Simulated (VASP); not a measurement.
Here is a VASP 6.6.1 calculation.

Contents of INCAR:

```
SYSTEM = H
PREC = Accurate
ENCUT = 400
EDIFF = 1E-7
ISMEAR = 0
SIGMA = 0.01
LREAL = .FALSE.
LASPH = .TRUE.
NELM = 100
ALGO = Normal
ISIF = 2
LWAVE = .FALSE.
LCHARG = .FALSE.
GGA = PE
IVDW = 11
IBRION = 2
NSW = 120
EDIFFG = -0.03
ISYM = 0
```

Contents of KPOINTS:

```
regular mesh
0
G
  1 1 1
  0 0 0
```

POSCAR

```
H
1.0
   11.1715072411      0.0000000000      0.0000000000
    0.0000000000     11.6715072411      0.0000000000
    0.0000000000      0.0000000000     12.1715072411
H
2
Selective dynamics
Direct
    0.5029840056      0.4878045315      0.5275852131  F F F
    0.4970159944      0.5207633422      0.4724147869  T T T
```

Potentials or basis: VASP PAW PBE potentials, release 64 (H).

Launch:

```console
$ cat potpaw_PBE.64/H/POTCAR > POTCAR
$ mpirun -np 1 vasp_gam > vasp.out
```

Estimate the energy gained by relaxing.

5.5 meV/atom.

Predict the gap between the frontier levels.

10.18 eV.

The path:
| step | energy change (eV) | largest force (eV/Å) | pressure (GPa) |
| --- | --- | --- | --- |
| 1 | 0.0000 | 0.8164 | -0.03 |
| 2 | -0.0079 | 0.4697 | 0.00 |
| 3 | -0.0110 | 0.0007 | -0.01 |

Time and hardware: the PBE+D3 relaxation behind this (2 atoms in its input) took 98 s on one MPI rank of Intel Xeon Platinum 8488C (Sapphire Rapids). The host was shared with other jobs.
